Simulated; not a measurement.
Theory: DFT PBE, scalar-relativistic, plane waves, PAW. All cells share a 420 eV cutoff and Γ-centred k meshes spaced at most about 0.3 Å⁻¹ (about 0.25 or finer for metals, 2π included). No spin polarisation.

Temperature and zero-point effects are left out.

Two forms of NiH3 were relaxed alike.

1.

```
CELL_PARAMETERS angstrom
4.28156 0.00000 0.00000
-2.14078 3.70794 0.00000
0.00000 0.00000 3.92776
ATOMIC_POSITIONS crystal
Ni 0.66667 0.33333 0.50000
Ni 0.33333 0.66667 0.50000
H 0.65674 0.65674 0.30479
H 0.00000 0.65674 0.69521
H 0.65674 0.00000 0.69521
H 0.34326 0.34326 0.69521
H 0.00000 0.34326 0.30479
H 0.34326 0.00000 0.30479
```

2.

```
CELL_PARAMETERS angstrom
3.12060 0.00000 0.00000
0.00000 3.12060 0.00000
0.00000 0.00000 3.12060
ATOMIC_POSITIONS crystal
Ni 0.00000 0.00000 0.00000
H 0.50000 0.00000 0.00000
H 0.00000 0.50000 0.00000
H 0.00000 0.00000 0.50000
```

**Question.** Which form is favoured at zero pressure, and by what margin per atom?

**Answer.** Cell 1 is lower, by 44 meV/atom. Cell 1 has space group P-31m (No. 162), 7.8 Å³/atom and no gap on its mesh; cell 2 has the ReO3 type, space group Pm-3m (No. 221), 7.6 Å³/atom and no gap. Even the lower one lies +0.21 eV/atom against the reference forms of the elements (uncorrected), so neither is stable at this level. In cell 1, Ni has 6 H at 1.60 Å; H is surrounded by 2 Ni at 1.60 Å. In cell 2, Ni has 6 H at 1.56 Å; around H lie 2 Ni at 1.56 Å. Both come from invented guesses. The lowest form computed isn't among them: it has space group P-3m1 (No. 164), 5.4 Å³/atom and lies 40 meV/atom below the best shown.

No dispersion correction is applied, so the spacing and binding between layers, chains or molecules are poorly described (P-31m), and this can change margins and order among such cells. With hydrogen, zero-point motion can shift such differences by 10 meV/atom or more. A magnetic state wasn't ruled out in cells without spin, among them P-31m, Pm-3m. Cells relaxed within their symmetry can be saddle points. Some structure types and database cells were kept out of the candidates from the start, so a known form may be missing.
